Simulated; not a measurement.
## One input, then a changed one: SrHg

First run: DFT, PBE, PAW with the program's default frozen-core files, scalar-relativistic.

Command: `dft run input.yaml --threads 1 --pin off --max-ram 2048MiB --backend cpu --events-out ev --progress --plain --runs-dir out` It took 3.5 s on 1 thread of INTEL(R) XEON(R) PLATINUM 8581C CPU @ 2.30GHz (Emerald Rapids), on a shared host, peak memory 0.47 GiB.

```yaml
crystal:
  lattice:
    - [4.0155419777, 0.0, 0.0]
    - [0.0, 4.0155419777, 0.0]
    - [0.0, 0.0, 4.0155419777]
  atoms:
    - { symbol: Sr, position: [0.5, 0.5, 0.5] }
    - { symbol: Hg, position: [0.0, 0.0, 0.0] }
kpoints:
  mp_grid: { grid: [11, 11, 11] }
scf:
  occupations: { method: fermi_dirac, width: 0.05 }
hamiltonian:
  xc: pbe
  pseudopotentials: { kind: paw }
output:
  forces: true
  stress: true
  eigenvalues: true
  efg: { contact_densities: true }
  populations: true
```

The cell comes from a relaxation on PAW files under the same functional, begun from a database entry that needn't be the ground state.

It converges in 6 SCF iterations at a pressure of 0.03 GPa, cutoff 420 eV.

The input is then changed:

```diff
 kpoints:
-  mp_grid: { grid: [11, 11, 11] }
+  mp_grid: { grid: [6, 6, 6] }
 scf:
   occupations: { method: fermi_dirac, width: 0.05 }
+  mixing: { preconditioner: resta }
 hamiltonian:
```

Question: What does the second run give?

Answer: It converges in 6 SCF iterations at a pressure of -0.03 GPa, cutoff 420 eV, free energy -7.9 meV/atom against the first run's. More than one line changes, and not each need have an effect. Some of the changed settings are coarser than converged work would use.
